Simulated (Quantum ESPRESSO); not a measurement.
# 2H-WS2, 1 layer, rectangular cell: a series in strain along the first axis, part 5 of 7

What law, if any, do the results for 2H-WS2, 1 layer, rectangular cell follow against strain along the first axis?

Quantum ESPRESSO 7.5; plane-wave DFT, PBE, GBRV ultrasoft pseudopotentials.

So far. Step 3 (Relaxing the ions, -4 %): The relaxation lowers the energy by 4 meV an atom. Step 6 (Bands along a path, -4 %): Along this path the valence top lies between Γ and X and the conduction bottom between Γ and X.

### Step 7. Relaxation with pw.x, -3 %

m1.relax.in reads:

```
&control
  prefix = 'm1.relax'
  outdir = './out'
  pseudo_dir = './pseudo'
  nstep = 40
  forc_conv_thr = 0.0003
  calculation = 'relax'
  tstress = .true.
/
&system
  ibrav = 0
  nat = 6
  ntyp = 2
  ecutwfc = 50
  ecutrho = 250
  occupations = 'smearing'
  smearing = 'fd'
  degauss = 0.002
/
&electrons
  conv_thr = 1e-09
  mixing_beta = 0.4
  electron_maxstep = 120
  mixing_mode = 'plain'
/
&ions
/
ATOMIC_SPECIES
  S   32.0600  s_pbe_v1.4.uspp.F.UPF
  W   183.8400  w_pbe_v1.2.uspp.F.UPF
CELL_PARAMETERS angstrom
  3.09062238371000 0.00000000000000 0.00000000000000
  0.00000000000000 5.51876737300000 0.00000000000000
  0.00000000000000 0.00000000000000 18.47562023200000
ATOMIC_POSITIONS crystal
  S   0.999999999900 0.333332935400 0.414858813600
  S   0.500000000000 0.833332916800 0.414858819500
  W   0.000000000000 0.000000826800 0.500000000000
  W   0.500000000000 0.500000802000 0.500000000000
  S   0.999999999900 0.333332935400 0.585141186400
  S   0.500000000000 0.833332916800 0.585141180500
K_POINTS automatic
  10 6 1 0 0 0
```

Command:

```sh
OMP_NUM_THREADS=1 mpirun -n 4 pw.x -nk 4 -in m1.relax.in > m1.relax.out
```

Log:

```text
[banner, memory and clock lines left out]
Program PWSCF v.7.5 starts
[...]
Message from routine setup:
[...]
number of electrons       =        52.00
     number of Kohn-Sham states=           31
     kinetic-energy cutoff     =      50.0000  Ry
     charge density cutoff     =     250.0000  Ry
[...]
number of k points=    24  Fermi-Dirac smearing, width (Ry)=  0.0020
[...]
Dense  grid:   141879 G-vectors     FFT dimensions: (  30,  54, 180)
[...]
negative rho (up, down):  1.297E-01 0.000E+00
     Starting wfcs are   42 randomized atomic wfcs
[...]
negative rho (up, down):  1.324E-01 0.000E+00
[...]
estimated scf accuracy    <       0.19321713 Ry
[...]
negative rho (up, down):  1.355E-01 0.000E+00
[...]
estimated scf accuracy    <       0.03028810 Ry
[...]
negative rho (up, down):  1.365E-01 0.000E+00
[...]
estimated scf accuracy    <       0.01361211 Ry
[...]
negative rho (up, down):  1.383E-01 0.000E+00
[...]
estimated scf accuracy    <       0.00267827 Ry
[...]
negative rho (up, down):  1.385E-01 0.000E+00
[...]
estimated scf accuracy    <       0.00118202 Ry
[...]
negative rho (up, down):  1.384E-01 0.000E+00
[...]
estimated scf accuracy    <       0.00001790 Ry
[...]
negative rho (up, down):  1.383E-01 0.000E+00
[...]
estimated scf accuracy    <       0.00003804 Ry
[...]
negative rho (up, down):  1.383E-01 0.000E+00
[...]
estimated scf accuracy    <       0.00001450 Ry
[...]
negative rho (up, down):  1.382E-01 0.000E+00
[...]
estimated scf accuracy    <       0.00000110 Ry
[...]
negative rho (up, down):  1.382E-01 0.000E+00
[...]
estimated scf accuracy    <       0.00000011 Ry
[...]
negative rho (up, down):  1.382E-01 0.000E+00
[...]
estimated scf accuracy    <       0.00000007 Ry
[...]
negative rho (up, down):  1.382E-01 0.000E+00
[...]
estimated scf accuracy    <          5.3E-09 Ry
[...]
negative rho (up, down):  1.382E-01 0.000E+00
[...]
the Fermi energy is     0.6755 ev
!    total energy              =    -415.03334671 Ry
     estimated scf accuracy    <          2.4E-10 Ry
     smearing contrib. (-TS)   =      -0.00000000 Ry
     internal energy E=F+TS    =    -415.03334671 Ry
[...]
one-electron contribution =   -2018.97967028 Ry
     hartree contribution      =    1010.01120791 Ry
     xc contribution           =    -116.50893216 Ry
     ewald contribution        =     710.44404782 Ry
     convergence has been achieved in  13 iterations
     negative rho (up, down):  1.382E-01 0.000E+00
[...]
Total force =     0.031076     Total SCF correction =     0.000032
[...]
negative rho (up, down):  1.382E-01 0.000E+00
[...]
negative rho (up, down):  1.384E-01 0.000E+00
[...]
negative rho (up, down):  1.384E-01 0.000E+00
[...]
estimated scf accuracy    <       0.00005478 Ry
[...]
negative rho (up, down):  1.384E-01 0.000E+00
[...]
estimated scf accuracy    <       0.00003969 Ry
[...]
negative rho (up, down):  1.384E-01 0.000E+00
[...]
estimated scf accuracy    <       0.00000300 Ry
[...]
negative rho (up, down):  1.384E-01 0.000E+00
[...]
estimated scf accuracy    <       0.00000243 Ry
[...]
negative rho (up, down):  1.384E-01 0.000E+00
[...]
estimated scf accuracy    <       0.00000009 Ry
[...]
negative rho (up, down):  1.384E-01 0.000E+00
[...]
estimated scf accuracy    <       0.00000016 Ry
[...]
negative rho (up, down):  1.384E-01 0.000E+00
[...]
estimated scf accuracy    <       0.00000004 Ry
[...]
negative rho (up, down):  1.384E-01 0.000E+00
[...]
estimated scf accuracy    <          7.2E-09 Ry
[...]
negative rho (up, down):  1.384E-01 0.000E+00
[...]
estimated scf accuracy    <          2.0E-09 Ry
[...]
negative rho (up, down):  1.384E-01 0.000E+00
[...]
the Fermi energy is     0.6789 ev
!    total energy              =    -415.03407107 Ry
     estimated scf accuracy    <          1.3E-10 Ry
     smearing contrib. (-TS)   =      -0.00000000 Ry
     internal energy E=F+TS    =    -415.03407107 Ry
[...]
one-electron contribution =   -2015.10182374 Ry
     hartree contribution      =    1008.08220039 Ry
     xc contribution           =    -116.48343953 Ry
     ewald contribution        =     708.46899181 Ry
     convergence has been achieved in  10 iterations
     negative rho (up, down):  1.384E-01 0.000E+00
[...]
Total force =     0.016038     Total SCF correction =     0.000032
[...]
negative rho (up, down):  1.384E-01 0.000E+00
[...]
negative rho (up, down):  1.385E-01 0.000E+00
[...]
negative rho (up, down):  1.385E-01 0.000E+00
[...]
estimated scf accuracy    <       0.00005976 Ry
[...]
negative rho (up, down):  1.385E-01 0.000E+00
[...]
estimated scf accuracy    <       0.00004127 Ry
[...]
negative rho (up, down):  1.385E-01 0.000E+00
[...]
estimated scf accuracy    <       0.00000303 Ry
[...]
negative rho (up, down):  1.385E-01 0.000E+00
[...]
estimated scf accuracy    <       0.00000227 Ry
[...]
negative rho (up, down):  1.385E-01 0.000E+00
[...]
estimated scf accuracy    <       0.00000009 Ry
[...]
negative rho (up, down):  1.385E-01 0.000E+00
[...]
estimated scf accuracy    <       0.00000007 Ry
[...]
negative rho (up, down):  1.385E-01 0.000E+00
[...]
estimated scf accuracy    <       0.00000001 Ry
[...]
negative rho (up, down):  1.385E-01 0.000E+00
[...]
estimated scf accuracy    <          1.0E-09 Ry
[...]
negative rho (up, down):  1.385E-01 0.000E+00
[...]
estimated scf accuracy    <          9.9E-10 Ry
[...]
negative rho (up, down):  1.385E-01 0.000E+00
[...]
estimated scf accuracy    <          8.6E-11 Ry
[...]
negative rho (up, down):  1.385E-01 0.000E+00
[...]
the Fermi energy is     0.6720 ev
!    total energy              =    -415.03435810 Ry
     estimated scf accuracy    <          3.7E-11 Ry
     smearing contrib. (-TS)   =      -0.00000000 Ry
     internal energy E=F+TS    =    -415.03435810 Ry
[...]
one-electron contribution =   -2010.69746006 Ry
     hartree contribution      =    1005.89138785 Ry
     xc contribution           =    -116.45502164 Ry
     ewald contribution        =     706.22673574 Ry
     convergence has been achieved in  11 iterations
     negative rho (up, down):  1.385E-01 0.000E+00
[...]
Total force =     0.003322     Total SCF correction =     0.000015
[...]
negative rho (up, down):  1.385E-01 0.000E+00
[...]
negative rho (up, down):  1.385E-01 0.000E+00
[...]
negative rho (up, down):  1.385E-01 0.000E+00
[...]
estimated scf accuracy    <       0.00000197 Ry
[...]
negative rho (up, down):  1.385E-01 0.000E+00
[...]
estimated scf accuracy    <       0.00000179 Ry
[...]
negative rho (up, down):  1.385E-01 0.000E+00
[...]
estimated scf accuracy    <       0.00000009 Ry
[...]
negative rho (up, down):  1.385E-01 0.000E+00
[...]
estimated scf accuracy    <       0.00000016 Ry
[...]
negative rho (up, down):  1.385E-01 0.000E+00
[...]
estimated scf accuracy    <          1.9E-09 Ry
[...]
negative rho (up, down):  1.385E-01 0.000E+00
[...]
estimated scf accuracy    <          4.3E-09 Ry
[...]
negative rho (up, down):  1.385E-01 0.000E+00
[...]
estimated scf accuracy    <          1.6E-09 Ry
[...]
negative rho (up, down):  1.385E-01 0.000E+00
[...]
estimated scf accuracy    <          5.5E-10 Ry
[...]
negative rho (up, down):  1.385E-01 0.000E+00
[...]
estimated scf accuracy    <          6.1E-11 Ry
[...]
negative rho (up, down):  1.385E-01 0.000E+00
[...]
estimated scf accuracy    <          3.7E-11 Ry
[...]
negative rho (up, down):  1.385E-01 0.000E+00
[...]
the Fermi energy is     0.6671 ev
!    total energy              =    -415.03436843 Ry
     estimated scf accuracy    <          2.6E-12 Ry
     smearing contrib. (-TS)   =      -0.00000000 Ry
     internal energy E=F+TS    =    -415.03436843 Ry
[...]
one-electron contribution =   -2009.94448293 Ry
     hartree contribution      =    1005.51672792 Ry
     xc contribution           =    -116.45026909 Ry
     ewald contribution        =     705.84365568 Ry
     convergence has been achieved in  11 iterations
     negative rho (up, down):  1.385E-01 0.000E+00
[...]
Total force =     0.001301     Total SCF correction =     0.000002
[...]
negative rho (up, down):  1.385E-01 0.000E+00
[...]
negative rho (up, down):  1.385E-01 0.000E+00
[...]
negative rho (up, down):  1.385E-01 0.000E+00
[...]
estimated scf accuracy    <       0.00000016 Ry
[...]
negative rho (up, down):  1.385E-01 0.000E+00
[...]
estimated scf accuracy    <       0.00000009 Ry
[...]
negative rho (up, down):  1.385E-01 0.000E+00
[...]
estimated scf accuracy    <       0.00000001 Ry
[...]
negative rho (up, down):  1.385E-01 0.000E+00
[...]
estimated scf accuracy    <          2.3E-09 Ry
[...]
negative rho (up, down):  1.385E-01 0.000E+00
[...]
estimated scf accuracy    <          2.2E-10 Ry
[...]
negative rho (up, down):  1.385E-01 0.000E+00
[...]
estimated scf accuracy    <          2.1E-10 Ry
[...]
negative rho (up, down):  1.385E-01 0.000E+00
[...]
estimated scf accuracy    <          1.5E-11 Ry
[...]
negative rho (up, down):  1.385E-01 0.000E+00
[...]
estimated scf accuracy    <          1.5E-11 Ry
[...]
negative rho (up, down):  1.385E-01 0.000E+00
[...]
the Fermi energy is     0.6646 ev
!    total energy              =    -415.03436977 Ry
     estimated scf accuracy    <          4.6E-13 Ry
     smearing contrib. (-TS)   =      -0.00000000 Ry
     internal energy E=F+TS    =    -415.03436977 Ry
[...]
one-electron contribution =   -2009.77620645 Ry
     hartree contribution      =    1005.43299725 Ry
     xc contribution           =    -116.44924121 Ry
     ewald contribution        =     705.75808063 Ry
     convergence has been achieved in   9 iterations
     negative rho (up, down):  1.385E-01 0.000E+00
[...]
Total force =     0.000252     Total SCF correction =     0.000002
[...]
negative rho (up, down):  1.385E-01 0.000E+00
[...]
```

The job ended after 6.2 min (4 MPI ranks of Arm Neoverse V1, shared host; peak memory 1.6 GiB; 25 min of CPU time).

The steps of the relaxation:

```csv
step,energy less that of the first step (eV),largest force (eV/Å)
1,0.0000,0.3670
2,-0.0099,0.2010
3,-0.0138,0.0362
4,-0.0139,0.0184
5,-0.0139,0.0036
```

The atoms that moved most (Å):

| atom | dx | dy | dz | length |
| --- | --- | --- | --- | --- |
| S1 | 0.000 | -0.003 | -0.017 | 0.017 |
| S5 | 0.000 | -0.003 | 0.017 | 0.017 |
| S6 | 0.000 | -0.003 | 0.017 | 0.017 |
| S2 | 0.000 | -0.003 | -0.017 | 0.017 |
| W3 | 0.000 | 0.006 | 0.000 | 0.006 |
| W4 | 0.000 | 0.006 | 0.000 | 0.006 |

Final coordinates:

```xyz
6
Lattice="3.0906 0.0000 0.0000 0.0000 5.5188 0.0000 0.0000 0.0000 18.4756" Properties=species:S:1:pos:R:3
S     3.0906    1.8364    7.6477
S     1.5453    4.5957    7.6477
W     0.0000    0.0065    9.2378
W     1.5453    2.7658    9.2378
S     3.0906    1.8364   10.8280
S     1.5453    4.5957   10.8280
```

The relaxation lowers the energy by 2 meV an atom.

Read from the output:

```
free energy  : -5646.8303 eV
Fermi energy : 0.6646 eV
```

### Step 8. Self-consistent run, -3 %

m1.scf.in reads:

```
&control
  prefix = 'm1.scf'
  outdir = './out'
  pseudo_dir = './pseudo'
  calculation = 'scf'
  tprnfor = .true.
/
&system
  ibrav = 0
  nat = 6
  ntyp = 2
  ecutwfc = 40
  ecutrho = 200
  occupations = 'smearing'
  smearing = 'fd'
  degauss = 0.002
  nbnd = 30
/
&electrons
  conv_thr = 1e-09
  mixing_beta = 0.4
  electron_maxstep = 120
  mixing_mode = 'plain'
/
ATOMIC_SPECIES
  S   32.0600  s_pbe_v1.4.uspp.F.UPF
  W   183.8400  w_pbe_v1.2.uspp.F.UPF
CELL_PARAMETERS angstrom
  3.09062238371000 0.00000000000000 0.00000000000000
  0.00000000000000 5.51876737300000 0.00000000000000
  0.00000000000000 0.00000000000000 18.47562023200000
ATOMIC_POSITIONS crystal
  S   0.999999999900 0.332747928000 0.413932973800
  S   0.500000000000 0.832747881800 0.413932997100
  W   0.000000000000 0.001170886500 0.500000000000
  W   0.500000000000 0.501170827200 0.500000000000
  S   0.999999999900 0.332747928000 0.586067026200
  S   0.500000000000 0.832747881800 0.586067002900
K_POINTS automatic
  10 6 1 0 0 0
```

Command:

```sh
OMP_NUM_THREADS=1 mpirun -n 4 pw.x -nk 4 -in m1.scf.in > m1.scf.out
```

Log:

```text
[banner, memory and clock lines left out]
Program PWSCF v.7.5 starts
[...]
Message from routine setup:
[...]
number of electrons       =        52.00
     number of Kohn-Sham states=           30
     kinetic-energy cutoff     =      40.0000  Ry
     charge density cutoff     =     200.0000  Ry
[...]
number of k points=    24  Fermi-Dirac smearing, width (Ry)=  0.0020
[...]
Dense  grid:   101577 G-vectors     FFT dimensions: (  27,  48, 160)
[...]
negative rho (up, down):  1.317E-01 0.000E+00
     Starting wfcs are   42 randomized atomic wfcs
[...]
negative rho (up, down):  1.335E-01 0.000E+00
[...]
estimated scf accuracy    <       0.19641341 Ry
[...]
negative rho (up, down):  1.360E-01 0.000E+00
[...]
estimated scf accuracy    <       0.03017135 Ry
[...]
negative rho (up, down):  1.368E-01 0.000E+00
[...]
estimated scf accuracy    <       0.01295546 Ry
[...]
negative rho (up, down):  1.383E-01 0.000E+00
[...]
estimated scf accuracy    <       0.00247909 Ry
[...]
negative rho (up, down):  1.384E-01 0.000E+00
[...]
estimated scf accuracy    <       0.00081466 Ry
[...]
negative rho (up, down):  1.383E-01 0.000E+00
[...]
estimated scf accuracy    <       0.00001766 Ry
[...]
negative rho (up, down):  1.383E-01 0.000E+00
[...]
estimated scf accuracy    <       0.00002928 Ry
[...]
negative rho (up, down):  1.382E-01 0.000E+00
[...]
estimated scf accuracy    <       0.00000245 Ry
[...]
negative rho (up, down):  1.382E-01 0.000E+00
[...]
estimated scf accuracy    <       0.00000036 Ry
[...]
negative rho (up, down):  1.381E-01 0.000E+00
[...]
estimated scf accuracy    <       0.00000026 Ry
[...]
negative rho (up, down):  1.381E-01 0.000E+00
[...]
estimated scf accuracy    <       0.00000005 Ry
[...]
negative rho (up, down):  1.381E-01 0.000E+00
[...]
estimated scf accuracy    <       0.00000001 Ry
[...]
negative rho (up, down):  1.381E-01 0.000E+00
[...]
the Fermi energy is     1.0100 ev
!    total energy              =    -415.02384513 Ry
     estimated scf accuracy    <          6.5E-10 Ry
     smearing contrib. (-TS)   =      -0.00000000 Ry
     internal energy E=F+TS    =    -415.02384513 Ry
[...]
one-electron contribution =   -2009.74147671 Ry
     hartree contribution      =    1005.41009189 Ry
     xc contribution           =    -116.45054088 Ry
     ewald contribution        =     705.75808057 Ry
     convergence has been achieved in  13 iterations
     negative rho (up, down):  1.381E-01 0.000E+00
[...]
Total force =     0.000226     Total SCF correction =     0.000081
[...]
```

The job ended after 62 s (4 MPI ranks; peak memory 0.97 GiB; 4.1 min of CPU time).

This step gave:

* free energy: -5646.6871 eV
* Fermi energy: 1.01 eV
* valence top, on the run's zero: 8.18e-4 eV
* conduction bottom, on the run's zero: 1.960 eV
* gap by band count: 1.959 eV

[end of part 5 of 7]

[Logs are printed without paths, hosts, clocks, repeated set-up lines and the standing remarks that a program may print on its own settings, such as how far it seeks lower states.]

[Hosts, paths, dates, database ids (printed as entryN), source tags and the programs' standing remarks are cut or masked in the printed files.]

[Maps of the electrostatic potential energy from the unnamed code leave out the sawtooth potential of an applied field or a dipole correction, so their vacuum need not be flat; planar profiles and work functions include it.]
